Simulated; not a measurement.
Method: DFT PBE, scalar-relativistic, plane waves, PAW. Settings: cutoff 420 eV, Γ-centred meshes spaced at most about 0.3 Å⁻¹, and about 0.25 Å⁻¹ or finer for metals (2π included), Gaussian smearing. No spin polarisation.

Each guess is relaxed in cell and atoms at zero pressure, on a coarse mesh first where it starts far from rest and then on a converged one. The steps can't lower the symmetry of the start, but it can rise. Energies are static (0 K, no zero-point motion).

Two unrelaxed guesses for B₃Sb₂P:

Guess 1.

```yaml
crystal:
  lattice:
    - [5.14011, 0.00000, 0.00000]
    - [0.00000, 5.14011, 0.00000]
    - [0.00000, 0.00000, 4.20212]
  atoms:
    - { symbol: B, position: [0.50000, 0.50000, 0.00000] }
    - { symbol: B, position: [0.50000, 0.50000, 0.68050] }
    - { symbol: B, position: [0.50000, 0.50000, 0.31950] }
    - { symbol: Sb, position: [0.00000, 0.50000, 0.50000] }
    - { symbol: Sb, position: [0.50000, 0.00000, 0.50000] }
    - { symbol: P, position: [0.00000, 0.00000, 0.50000] }
```

Guess 2.

```yaml
crystal:
  lattice:
    - [4.06592, 0.00000, 0.00000]
    - [-2.03296, 3.52119, 0.00000]
    - [0.00000, 0.00000, 7.98673]
  atoms:
    - { symbol: B, position: [0.66667, 0.33333, 0.50000] }
    - { symbol: B, position: [0.00000, 0.00000, 0.00000] }
    - { symbol: B, position: [0.00000, 0.00000, 0.50000] }
    - { symbol: Sb, position: [0.33333, 0.66667, 0.24782] }
    - { symbol: Sb, position: [0.33333, 0.66667, 0.75218] }
    - { symbol: P, position: [0.66667, 0.33333, 0.00000] }
```

Question: Which guess leads to the lower structure, and by how much?

Answer: Guess 2 ends lower, by 0.33 eV/atom. Guess 1: P4/mmm at 18.5 Å³/atom → P4/mmm at 21.5 Å³/atom; Guess 2: P-6m2 at 19.1 Å³/atom → P-6m2 at 16.4 Å³/atom. Counting B or Sb atoms around P (for each partner element, those within 1.25 times its shortest distance or 1.15 times the sum of covalent radii, where it is the nearest in units of that sum or under 1.3), the end of guess 1 has P 4 and the end of guess 2 has P 3. The end of guess 1 holds B–B chains (shortest 1.56 Å); the end of guess 2 holds B–B nets (shortest 1.84 Å). End of guess 1. Conventional cell: a = 5.242 Å, c = 4.695 Å. Around B on a site of symmetry 4/mmm lie 2 B at 1.56 Å; around Sb lie 2 P at 2.62 Å and 4 B at 2.74 Å; around P lie 4 Sb at 2.62 Å; 1 more site not described. End of guess 2. Conventional cell: a = 3.191 Å, c = 11.129 Å. B on its first site has 3 B at 1.84 Å and 6 Sb at 2.80 Å; around Sb lie 6 B at 2.80 Å and 6 Sb at 3.19 Å; around P lie 3 B at 1.84 Å; 2 more sites not described.

Ends held by symmetry can be saddle points. Even the lowest of the cells shown lies +0.41 eV/atom against the elements. No dispersion correction is applied, so the spacing and binding between layers, chains or molecules are poorly described (P-6m2), and this can change margins and order among such cells. These runs have no spin–orbit coupling, which can matter for Sb. Some types were kept out of the candidates beforehand, so the set may lack a known form.
